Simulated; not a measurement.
# ScPt3 (element-swapped structure): how the settings move a single-point run

Question: which choices in the input matter for ScPt3 (element-swapped structure)?

Method: reference: DFT r2SCAN, plane waves, PAW, scalar-relativistic, no spin polarisation.

1 further run of the same task is left out (it didn't finish).

## 1. The system as given

It takes space group Pm-3m (No. 221, cubic). Conventional cell: a = 4.039 Å, b = 4.039 Å, c = 4.039 Å, α = 90.00°, β = 90.00°, γ = 90.00°. Pt (site symmetry 4/mmm) has 8 Pt at 2.86 Å and 4 Sc at 2.86 Å as nearest neighbours. Sc (site symmetry m-3m) is surrounded by 12 Pt at 2.86 Å.

Structure file:

```
Pt Sc
1.0
     4.03868    0.00000    0.00000
     0.00000    4.03868    0.00000
     0.00000    0.00000    4.03868
Pt Sc
3 1
Direct
  0.00000 0.50000 0.50000
  0.50000 0.00000 0.50000
  0.50000 0.50000 0.00000
  0.00000 0.00000 0.00000
```

## 2. The reference run

The input, input.yaml:

```yaml
crystal:
  lattice:
    - [4.038679, 0.0, 0.0]
    - [0.0, 4.038679, 0.0]
    - [0.0, 0.0, 4.038679]
  atoms:
    - { symbol: Pt, position: [0.0, 0.5, 0.5] }
    - { symbol: Pt, position: [0.5, 0.0, 0.5] }
    - { symbol: Pt, position: [0.5, 0.5, 0.0] }
    - { symbol: Sc, position: [0.0, 0.0, 0.0] }
  symmetry: { tolerance: 0.0003 }
kpoints:
  mp_grid: { grid: [5, 5, 5], shift: [0, 0, 0] }
magnetization:
  spin_polarized: false
scf:
  occupations: { method: gaussian, width: 0.0161 }
hamiltonian:
  pseudopotentials: { kind: paw }
  xc: r2scan
basis:
  ecutwfc: 500
output:
  forces: true
  stress: true
  eigenvalues: true
```

Launch:

```
dft run input.yaml --threads 1 --pin off --max-ram 2560MiB --backend cpu --events-out ev --progress --plain --runs-dir out
```

The program printed, cut to the lines that bear on the results:

```text
Warning: RAYON_NUM_THREADS=1 ignored (pool sized by the plan → 1); use --threads N
[...]
Pseudopotentials: kind: paw
Pseudopotential: Pt, paw, valence charge 18, recommended cutoff 500 eV (meta_gga), Pt.paw
Pseudopotential: Sc, paw, valence charge 11, recommended cutoff 500 eV (meta_gga), Sc.paw
Functional definition: r2SCAN
[...]
Crystal: 4 atoms, lattice volume = 65.875 Å³
Basis set: ecut = 500 eV, 1743 PW (Γ), exchange–correlation on 120×120×120 points (64 copies of the dense FFT grid, shifted against one another)
Bands: 39, of which v1, the nominal top of the filled ones, is band 33 counted from 1 (32 counted from 0)
Symmetry: 48 space group operations
Space group: Pm-3m (ITA 221), of the structure as read, at distance tolerance 1.2e-3 Å
k-points: 10 of 125
[...]
SCF iter   1: F=—  HF=-39755.453705 eV  |F-HF|=—  |Δ(HF+E_count)|=         —  Δρ=2.40e-2  dr2=5.94e-1  dr2_τ=5.73e-2  ethr=1.77e-3  ⟨swp⟩=6.1  Hψ=1323  notcnv=0
[...]
SCF iter   7: F=-39755.401867 eV  HF=-39755.401867 eV  |F-HF|=4.41e-8  |Δ(HF+E_count)|=   5.24e-7  Δρ=9.53e-6  dr2=6.46e-8  dr2_τ=3.38e-9  ethr=1.54e-10  ⟨swp⟩=6.0  Hψ=1410  notcnv=0
[...]
SCF converged after 7 iterations
Free energy (F): -39755.401867 eV
[...]
E sigma→0 (E₀):  -39755.401580 eV
Entropy (-TS):   -0.000574 eV (-0.144 meV/atom)
Fermi energy:    19.218502 eV
[...]
--- Forces (eV/Å), atoms counted from 1 ---
  atom   1  Pt     0.00000000    -0.00000000     0.00000000
  atom   2  Pt    -0.00000000    -0.00000000    -0.00000000
  atom   3  Pt    -0.00000000    -0.00000000    -0.00000000
  atom   4  Sc    -0.00000000     0.00000000    -0.00000000
[...]
--- Stress (GPa, compression-positive) ---
       -8.214094       0.000000       0.000000
       -0.000000      -8.214094       0.000000
        0.000000       0.000000      -8.214094
  P = ⅓ Tr σ = -8.2141 GPa (-82.141 kbar)
--- Band table (eV; the first three rows and the last of 10) ---
[...]
```

Wall time 3.2 s (1 thread of Arm Neoverse V2, shared host); peak memory 0.43 GiB.

## 3. Variant: preconditioner kerker_dos

input.yaml: that of step 2 with these lines changed.

```diff
@@ -17,2 +17,3 @@
   occupations: { method: gaussian, width: 0.0161 }
+  mixing: { preconditioner: kerker_dos }
 hamiltonian:
```

Launch:

```
dft run input.yaml --threads 1 --pin off --max-ram 2560MiB --backend cpu --events-out ev --progress --plain --runs-dir out
```

The program printed, cut to the lines that bear on the results:

```text
Warning: RAYON_NUM_THREADS=1 ignored (pool sized by the plan → 1); use --threads N
[...]
[... 4 set-up lines as earlier in the session ...]
[...]
Crystal: 4 atoms, lattice volume = 65.875 Å³
Basis set: ecut = 500 eV, 1743 PW (Γ), exchange–correlation on 120×120×120 points (64 copies of the dense FFT grid, shifted against one another)
Bands: 39, of which v1, the nominal top of the filled ones, is band 33 counted from 1 (32 counted from 0)
[... 2 set-up lines as earlier in the session ...]
k-points: 10 of 125
[...]
SCF iter   1: F=—  HF=-39755.453705 eV  |F-HF|=—  |Δ(HF+E_count)|=         —  Δρ=2.40e-2  dr2=5.94e-1  dr2_τ=5.73e-2  ethr=1.77e-3  ⟨swp⟩=6.1  Hψ=1323  notcnv=0
[...]
SCF iter   9: F=-39755.401867 eV  HF=-39755.401867 eV  |F-HF|=2.18e-9  |Δ(HF+E_count)|=   2.92e-8  Δρ=4.88e-6  dr2=2.02e-8  dr2_τ=6.74e-10  ethr=1.54e-10  ⟨swp⟩=5.8  Hψ=1357  notcnv=0
[...]
SCF converged after 9 iterations
Free energy (F): -39755.401867 eV
[...]
E sigma→0 (E₀):  -39755.401580 eV
Entropy (-TS):   -0.000574 eV (-0.144 meV/atom)
Fermi energy:    19.218482 eV
[...]
--- Forces (eV/Å), atoms counted from 1 ---
  atom   1  Pt     0.00000000     0.00000000     0.00000000
  atom   2  Pt     0.00000000    -0.00000000    -0.00000000
  atom   3  Pt     0.00000000    -0.00000000    -0.00000000
  atom   4  Sc    -0.00000000     0.00000000     0.00000000
[...]
--- Stress (GPa, compression-positive) ---
       -8.214066       0.000000      -0.000000
        0.000000      -8.214066       0.000000
        0.000000       0.000000      -8.214066
  P = ⅓ Tr σ = -8.2141 GPa (-82.141 kbar)
--- Band table (eV; the first three rows and the last of 10) ---
[...]
```

Run time: 3.5 s. Hardware: 1 thread of Arm Neoverse V2, shared host; peak memory 0.44 GiB.

The changed mixing doesn't alter the result here (within 0.5 meV/atom). Cost: 9 SCF cycles against 7.

## 4. Changing settings: mp_grid.shift [0.5, 0.5, 0.5], chi_scale 0.0, ecutwfc 800 eV

input.yaml: that of step 2 with these lines changed.

```diff
@@ -12,3 +12,3 @@
 kpoints:
-  mp_grid: { grid: [5, 5, 5], shift: [0, 0, 0] }
+  mp_grid: { grid: [5, 5, 5], shift: [0.5, 0.5, 0.5] }
 magnetization:
@@ -17,2 +17,3 @@
   occupations: { method: gaussian, width: 0.0161 }
+  initial_density: { chi_scale: 0.0 }
 hamiltonian:
@@ -21,3 +22,3 @@
 basis:
-  ecutwfc: 500
+  ecutwfc: "800 eV"
 output:
```

Launch:

```
dft run input.yaml --threads 1 --pin off --max-ram 2560MiB --backend cpu --events-out ev --progress --plain --runs-dir out
```

The program printed, cut to the lines that bear on the results:

```text
Warning: RAYON_NUM_THREADS=1 ignored (pool sized by the plan → 1); use --threads N
[...]
[... 4 set-up lines as earlier in the session ...]
[...]
Crystal: 4 atoms, lattice volume = 65.875 Å³
Basis set: ecut = 800 eV, 3407 PW (Γ), exchange–correlation on 160×160×160 points (64 copies of the dense FFT grid, shifted against one another)
Bands: 39, of which v1, the nominal top of the filled ones, is band 33 counted from 1 (32 counted from 0)
[... 2 set-up lines as earlier in the session ...]
k-points: 10 of 125
[...]
SCF iter   1: F=—  HF=-39756.416931 eV  |F-HF|=—  |Δ(HF+E_count)|=         —  Δρ=8.65e-2  dr2=5.64e0  dr2_τ=2.36e-1  ethr=3.10e-3  ⟨swp⟩=5.4  Hψ=1223  notcnv=0
[...]
SCF iter  10: F=-39755.370607 eV  HF=-39755.370607 eV  |F-HF|=3.42e-8  |Δ(HF+E_count)|=   3.00e-7  Δρ=9.20e-6  dr2=9.29e-8  dr2_τ=1.81e-8  ethr=1.54e-10  ⟨swp⟩=6.2  Hψ=1450  notcnv=0
[...]
SCF converged after 10 iterations
Free energy (F): -39755.370607 eV
[...]
E sigma→0 (E₀):  -39755.369901 eV
Entropy (-TS):   -0.001413 eV (-0.353 meV/atom)
Fermi energy:    19.104683 eV
[...]
--- Forces (eV/Å), atoms counted from 1 ---
  atom   1  Pt     0.00000000     0.00000000     0.00000000
  atom   2  Pt    -0.00000000    -0.00000000    -0.00000000
  atom   3  Pt     0.00000000    -0.00000000    -0.00000000
  atom   4  Sc    -0.00000000     0.00000000     0.00000000
[...]
--- Stress (GPa, compression-positive) ---
       -9.218862      -0.000000       0.000000
       -0.000000      -9.218862       0.000000
        0.000000       0.000000      -9.218862
  P = ⅓ Tr σ = -9.2189 GPa (-92.189 kbar)
--- Band table (eV; the first three rows and the last of 10) ---
[...]
```

It took 7.8 s on 1 thread of Arm Neoverse V2, shared host; peak memory 0.65 GiB.

Changing the k-point mesh, start and cutoff moves the energy by +7.8 meV/atom, and the pressure goes from -8.2 to -9.2 GPa. More than one kind of setting changed, and this run alone doesn't tell their shares apart. Cost: 10 SCF cycles against 7, 7.8 s against 3.2 s.

## 5. Changing settings: n_extra_bands 4, xc pbe

input.yaml: that of step 2 with these lines changed.

```diff
@@ -17,5 +17,6 @@
   occupations: { method: gaussian, width: 0.0161 }
+  n_extra_bands: 4
 hamiltonian:
   pseudopotentials: { kind: paw }
-  xc: r2scan
+  xc: pbe
 basis:
```

Launch:

```
dft run input.yaml --threads 1 --pin off --max-ram 2560MiB --backend cpu --events-out ev --progress --plain --runs-dir out
```

The program printed, cut to the lines that bear on the results:

```text
Warning: RAYON_NUM_THREADS=1 ignored (pool sized by the plan → 1); use --threads N
scf.n_extra_bands = 4 over 33 filled bands (N_el = 65.0): the run solves 37 bands
[...]
[... 1 set-up line as earlier in the session ...]
Pseudopotential: Pt, paw, valence charge 18, recommended cutoff 420 eV (normal), Pt.paw
Pseudopotential: Sc, paw, valence charge 11, recommended cutoff 420 eV (normal), Sc.paw
Functional definition: PBE
[...]
Crystal: 4 atoms, lattice volume = 65.875 Å³
Basis set: ecut = 500 eV, 1743 PW (Γ), exchange–correlation on 60×60×60 points (8 copies of the dense FFT grid, shifted against one another)
Bands: 37, of which v1, the nominal top of the filled ones, is band 33 counted from 1 (32 counted from 0)
[... 2 set-up lines as earlier in the session ...]
k-points: 10 of 125
[...]
SCF iter   1: F=—  HF=-39709.038170 eV  |F-HF|=—  |Δ(HF+E_count)|=         —  Δρ=6.50e-3  dr2=1.44e-2  ethr=1.77e-3  ⟨swp⟩=5.6  Hψ=1154  notcnv=0
[...]
SCF iter   8: F=-39709.039506 eV  HF=-39709.039506 eV  |F-HF|=1.34e-8  |Δ(HF+E_count)|=   1.27e-7  Δρ=4.06e-6  dr2=1.60e-8  ethr=1.54e-10  ⟨swp⟩=4.5  Hψ=1354  notcnv=0
[...]
SCF converged after 8 iterations
Free energy (F): -39709.039506 eV
[...]
E sigma→0 (E₀):  -39709.039090 eV
Entropy (-TS):   -0.000833 eV (-0.208 meV/atom)
Fermi energy:    19.364717 eV
[...]
--- Forces (eV/Å), atoms counted from 1 ---
  atom   1  Pt     0.00000000    -0.00000000     0.00000000
  atom   2  Pt    -0.00000000    -0.00000000     0.00000000
  atom   3  Pt     0.00000000    -0.00000000     0.00000000
  atom   4  Sc    -0.00000000     0.00000000    -0.00000000
[...]
--- Stress (GPa, compression-positive) ---
       -4.023990       0.000000       0.000000
       -0.000000      -4.023990       0.000000
       -0.000000       0.000000      -4.023990
  P = ⅓ Tr σ = -4.0240 GPa (-40.240 kbar)
--- Band table (eV; the first three rows and the last of 10) ---
[...]
```

Run time: 1.5 s. Hardware: 1 thread of Arm Neoverse V2, shared host; peak memory 0.33 GiB.

Total energies don't compare across a change of functional; the pressure goes from -8.2 to -4.0 GPa. At this fixed cell a higher pressure means that this functional prefers a larger volume than the reference. Cost: 8 SCF cycles against 7, 1.5 s against 3.2 s.

## 6. Comparison

```tsv
run	ending	energy change	pressure (GPa)	gap (eV)	force (eV/Å)	cycles	time
reference	converged	0	-8.2	0.00	0.00	7	3.2 s
1: preconditioner kerker_dos	converged	0.0 meV/atom	-8.2	0.00	0.00	9	3.5 s
2: mp_grid.shift [0.5, 0.5, 0.5], chi_scale 0.0, ecutwfc 800 eV	converged	+7.8 meV/atom	-9.2	0.00	0.00	10	7.8 s
3: n_extra_bands 4, xc pbe	converged	not comparable	-4.0	0.00	0.00	8	1.5 s
```

Residual by cycle in the longest SCF loop of each run; runs are numbered as in the table. The quantity is the density residual dr2, in eV.

```tsv
cycle	reference	run 1	run 2	run 3
1	0.594	0.594	5.64	0.0144
2	0.0131	0.147	0.447	0.00296
3	0.00291	0.00497	0.147	8.4e-4
4	7.6e-5	0.00124	0.027	2.8e-4
5	2.4e-5	2.0e-4	0.0158	8.3e-5
6	4.9e-7	6.0e-6	0.00314	1.2e-5
7	6.5e-8	1.5e-6	2.1e-5	1.1e-6
8	-	2.6e-7	1.6e-5	1.6e-8
9	-	2.0e-8	5.2e-6	-
10	-	-	9.3e-8	-
```

Of the converged runs whose energies compare with the reference's, «mp_grid.shift [0.5, 0.5, 0.5], chi_scale 0.0, ecutwfc 800 eV» moves the energy most (+7.8 meV/atom) and «preconditioner kerker_dos» least (0.0 meV/atom). The pressure spans -9.2 to -4.0 GPa over the reference and the converged variants. Of the variants the dearest is «mp_grid.shift [0.5, 0.5, 0.5], chi_scale 0.0, ecutwfc 800 eV» (7.8 s), the cheapest «n_extra_bands 4, xc pbe» (1.5 s), on a shared host.

The reference has limits of its own: it is run without spin, though an odd electron count or open d shells could carry moments; its mesh is coarse for a cell with so small a gap or none; the structure is made up and not relaxed.
